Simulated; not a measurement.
An input:

```yaml
crystal:
  lattice:
    - [-1.9382382909, 1.9382382909, 1.9382382909]
    - [1.9382382909, -1.9382382909, 1.9382382909]
    - [1.9382382909, 1.9382382909, -1.9382382909]
  atoms:
    - { symbol: Bi, position: [0.0, 0.0, 0.0] }
hamiltonian:
  xc: pbe
  pseudopotentials:
    kind: paw
    paw:
      Bi: "pseudopotentials/Bi.paw"
basis:
  ecutwfc: 420
  fft_grid_basis: typed
kpoints:
  mp_grid: { grid: [18, 18, 18], shift: [0, 0, 0] }
magnetization:
  spin_polarized: false
scf:
  occupations: { method: fermi_dirac, width: 0.1 }
output:
  stress: true
```

and its output:

```
Engine: dft, x86_64-unknown-linux-gnu
Pseudopotentials: kind: paw
Pseudopotential: Bi, paw, valence charge 15, recommended cutoff 420 eV (normal) 
Functional definition: PBE
  parameter kappa = 0.804
  parameter beta = 0.06672455060314922
  exchange = pbe_x(kappa = kappa, mu = beta*pi^2/3)
  correlation = pbe_c(beta = beta)
Crystal: 1 atoms, lattice volume = 29.126 Å³
Basis set: ecut = 420 eV, 555 PW (Γ)
Bands: 12, of which v1, the nominal top of the filled ones, is band 8 counted from 1 (7 counted from 0)
Symmetry: 48 space group operations
Space group: Im-3m (ITA 229), of the structure as read, at distance tolerance 3.1e-5 Å
k-points: 195 of 5832
Non-local potential: Bi, projectors of the file, l = 0: 2, l = 1: 2, l = 2: 2, l = 3: 2
PAW form: soft (Blöchl's): semilocal exchange-correlation on the pseudo side does not see the compensation charge
PAW one-centre angular grid: Bi, 590 points (default); XC on 64 Gauss nodes
Initial density: superposition of atomic densities (neutral atoms: chi_scale 0, normalization atom), corrected by the library's trained network
Initial wavefunctions: pseudopotential atomic-orbital guess
Functional: x = pbe(κ = 0.804, μ = 0.2195149727645171), c = pbe(β = 0.06672455060314922)
SCF iter   1: F=—  HF=-12396.392301 eV  |F-HF|=—  |Δ(HF+E_count)|=         —  Δρ=7.68e-4  dr2=1.25e-4  ethr=1.77e-3  ⟨swp⟩=5.1  Hψ=13359  notcnv=0
SCF iter   2: F=—  HF=-12396.391767 eV  |F-HF|=—  |Δ(HF+E_count)|=   5.34e-4  Δρ=3.48e-4  dr2=1.18e-5  ethr=8.31e-7  ⟨swp⟩=3.1  Hψ=6141  notcnv=0
SCF iter   3: F=—  HF=-12396.391798 eV  |F-HF|=—  |Δ(HF+E_count)|=   3.15e-5  Δρ=2.06e-4  dr2=4.60e-6  ethr=7.84e-8  ⟨swp⟩=1.9  Hψ=2732  notcnv=0
SCF iter   4: F=—  HF=-12396.391808 eV  |F-HF|=—  |Δ(HF+E_count)|=   9.56e-6  Δρ=5.00e-5  dr2=3.96e-7  ethr=3.07e-8  ⟨swp⟩=2.0  Hψ=2795  notcnv=0
iter 5 did not close the SCF: its close was put off for the readings that it lacked (scf_convergence_deferred on its scf_iter line)
SCF iter   5: F=-12396.391808 eV  HF=-12396.391808 eV  |F-HF|=1.38e-8  |Δ(HF+E_count)|=   5.48e-7  Δρ=9.36e-6  dr2=2.68e-8  ethr=2.64e-9  ⟨swp⟩=2.0  Hψ=2800  notcnv=0
SCF iter   6: F=-12396.391808 eV  HF=-12396.391808 eV  |F-HF|=4.89e-10  |Δ(HF+E_count)|=   4.28e-9  Δρ=1.45e-6  dr2=6.21e-10  ethr=1.79e-10  ⟨swp⟩=2.9  Hψ=8841  notcnv=0
SCF 1 converged in 6 iterations: F = -12396.391808 eV  dr2 = 6.21e-10
SCF converged after 6 iterations
Free energy (F): -12396.391808 eV
Harris-Foulkes:  -12396.391808 eV  (|F-HF|=4.89e-10)
Internal energy: -12396.368913 eV  (E = F + TS)
E sigma→0 (E₀):  -12396.380361 eV
Entropy (-TS):   -0.022896 eV (-22.896 meV/atom)
Fermi energy:    12.879207 eV
--- Per-component energies (eV) ---
  E_band       = -66.631103
  E_kinetic    = 303.154926
  E_local      = -1348.664193  (includes V_loc(G=0)·N_el)
  E_nonlocal   = 559.981558
  E_hartree    = 424.955629
  E_xc         = -151.949691
  E_vxc        = -145.134936  (∫ρ·V_xc dr)
  E_paw        = -10663.029303  (= ΣΔE_a)
  E_vpaw       = -285.878306  (= ΣTr[D̂ρ^β])
  E_aug_tail   = -0.000438  (compensation charges beyond the density's cutoff)
  E_ewald      = -1520.817402
  E_smearing   = -0.022896  (= −TS)
  E_closure    = 0.000000  (closes the sum)
  Σ components = -12396.391808   (vs F -12396.391808, Δ=0.00e0)
--- Stress (GPa, compression-positive) ---
        5.178932       0.000000       0.000000
       -0.000000       5.178932       0.000000
       -0.000000      -0.000000       5.178932
  P = ⅓ Tr σ = 5.1789 GPa (51.789 kbar)
```

The PBE equation of state behind this took 8.5 s on one thread (processor not recorded). The program was a development build.
